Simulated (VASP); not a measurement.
A run of VASP 6.6.1 is set up as follows.

The input POSCAR:

```
H6C3O                                   
1.0
   14.7357819089      0.0000000000      0.0000000000
    0.0000000000     15.2357819089      0.0000000000
    0.0000000000      0.0000000000     15.7357819089
  C               O               H             
     3     1     6
Selective dynamics
Direct
     0.4932542829999988    0.4430135703999980    0.5451024154000024   F   F   F
     0.5252811783767233    0.4985238678584956    0.4696751405351109   T   T   T
     0.4850533606665612    0.5894220648381328    0.4702754903145103   T   T   T
     0.5262590614278678    0.6565918025601067    0.4532528421004972   T   T   T
     0.5197136958062734    0.3757640570987338    0.5410031287147937   T   T   T
     0.4186910626779892    0.4391108273289845    0.5466580382994126   T   T   T
     0.5159849120055587    0.4714283265174108    0.6057106980980117   T   T   T
     0.5995556512374510    0.5044974343340612    0.4662691730088051   T   T   T
     0.5026318578732494    0.4675719784195256    0.4097133657935995   T   T   T
     0.4112689210347137    0.5924187738328359    0.4881985787743499   T   T   T
```

The input INCAR.step1:

```
ALGO = Normal
EDIFF = 1E-5
ENCUT = 400
GGA = PE
ISIF = 2
ISMEAR = 0
ISYM = 0
LASPH = T
LCHARG = F
LREAL = F
LWAVE = T
NBANDS = 23
NELM = 60
PREC = Accurate
SIGMA = 0.01
TIME = 0.4
```

The input INCAR.step2:

```
ALGO = Damped
EDIFF = 1E-6
ENCUT = 400
GGA = PE
HFSCREEN = 0.2
ISIF = 2
ISMEAR = 0
ISTART = 1
ISYM = 0
IVDW = 12
LASPH = T
LCHARG = F
LHFCALC = T
LREAL = F
LWAVE = F
NBANDS = 23
NELM = 60
PREC = Accurate
PRECFOCK = Fast
SIGMA = 0.01
TIME = 0.4
VDW_A1 = 0.383
VDW_A2 = 5.685
VDW_S6 = 1.0
VDW_S8 = 2.31
```

The input KPOINTS:

```
k-points
0
Gamma
  1 1 1
```

Potentials or basis: VASP PAW PBE potentials, release 64 (C, O, H).

Command:

```bash
$ cat potpaw_PBE.64/C/POTCAR potpaw_PBE.64/O/POTCAR potpaw_PBE.64/H/POTCAR > POTCAR
$ cp INCAR.step1 INCAR
$ mpirun -np 4 vasp_gam > vasp.out
$ cp INCAR.step2 INCAR
$ mpirun -np 4 vasp_gam > vasp.out
```

**Question.** Estimate the gap between the frontier levels.

**Answer.** 5.73 eV.

**Question.** Predict the largest force.

**Answer.** 1.125 eV/Å.

Forces on the atoms (eV/Å):
```
C   -0.004  0.078 -0.017
C    0.016  0.027 -0.050
C    0.293  0.637 -0.099
O   -0.563 -0.941  0.252
H   -0.073  0.223 -0.022
H    0.236  0.026  0.024
H   -0.027 -0.106 -0.163
H   -0.238 -0.059  0.016
H    0.032  0.086  0.190
H    0.330  0.030 -0.130
```

Caveat: the standard files for N, O and F lose accuracy on very short bonds; the PAW data sets were made with another functional, which shifts forces and pressure a little.

Time and hardware: the HSE06+D3(BJ) single point behind this (10 atoms in its input) needed 80 s of wall time on 4 MPI ranks of Intel Xeon 6975P-C (Granite Rapids). The host was shared with other jobs.
